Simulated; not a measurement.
## Ti2Sn in the antifluorite structure

Level of theory: DFT, PBEsol, scalar-relativistic, no spin polarisation; plane waves to 420 eV with PAW datasets, Γ-centred 10×10×10 mesh, 0.05 eV Gaussian smearing; PAW files: the program's generated set soft_2.

```
CELL_PARAMETERS angstrom
0.00000 3.16827 3.16827
3.16827 0.00000 3.16827
3.16827 3.16827 0.00000
ATOMIC_POSITIONS crystal
Ti 0.25000 0.25000 0.25000
Ti 0.75000 0.75000 0.75000
Sn 0.00000 0.00000 0.00000
```

This is a trial structure; measured cells of the compound in the Crystallography Open Database are in space group P63/mmc.

Which orbitals carry the states at the Fermi level, and how many states are there?

Within 0.1 eV of it: Ti 3d 94 % (shares among the projected shells). The density of states at the Fermi level is about 4.5 states/eV per cell, averaged over 0.3 eV.

Density of states (tetrahedra, averaged over 0.3 eV; states/eV per cell of 3 atoms; energy in eV from the Fermi level):

```json
{"E (eV)": "-4.30", "DOS": "0.0"}
{"E (eV)": "-4.00", "DOS": "0.8"}
{"E (eV)": "-3.70", "DOS": "2.9"}
{"E (eV)": "-3.40", "DOS": "2.1"}
{"E (eV)": "-3.10", "DOS": "0.7"}
{"E (eV)": "-2.80", "DOS": "1.1"}
{"E (eV)": "-2.50", "DOS": "1.4"}
{"E (eV)": "-2.20", "DOS": "3.6"}
{"E (eV)": "-1.90", "DOS": "3.5"}
{"E (eV)": "-1.60", "DOS": "3.7"}
{"E (eV)": "-1.30", "DOS": "0.2"}
{"E (eV)": "-1.00", "DOS": "1.4"}
{"E (eV)": "-0.70", "DOS": "4.3"}
{"E (eV)": "-0.40", "DOS": "4.1"}
{"E (eV)": "-0.10", "DOS": "4.4"}
{"E (eV)": "0.20", "DOS": "2.6"}
{"E (eV)": "0.50", "DOS": "2.7"}
{"E (eV)": "0.80", "DOS": "4.2"}
{"E (eV)": "1.10", "DOS": "8.2"}
{"E (eV)": "1.40", "DOS": "9.5"}
{"E (eV)": "1.70", "DOS": "6.3"}
{"E (eV)": "2.00", "DOS": "3.2"}
{"E (eV)": "2.30", "DOS": "1.0"}
{"E (eV)": "2.60", "DOS": "0.7"}
{"E (eV)": "2.90", "DOS": "1.3"}
{"E (eV)": "3.20", "DOS": "4.5"}
{"E (eV)": "3.50", "DOS": "2.7"}
{"E (eV)": "3.80", "DOS": "1.9"}
{"E (eV)": "4.10", "DOS": "1.6"}
{"E (eV)": "4.40", "DOS": "1.3"}
{"E (eV)": "4.70", "DOS": "0.7"}
{"E (eV)": "5.00", "DOS": "0.4"}
```

Time and hardware: the PBEsol single point behind this (3 atoms in its input) needed 9.4 s of wall time on 4 threads of Arm Neoverse N1, with a peak memory of 0.5 GiB. Command: `dft run input.yaml --threads 4 --pin off --max-ram 4096MiB --backend cpu --events-out ev --progress --plain --runs-dir out`. The host was shared, so the time is rough. The program was a development build.
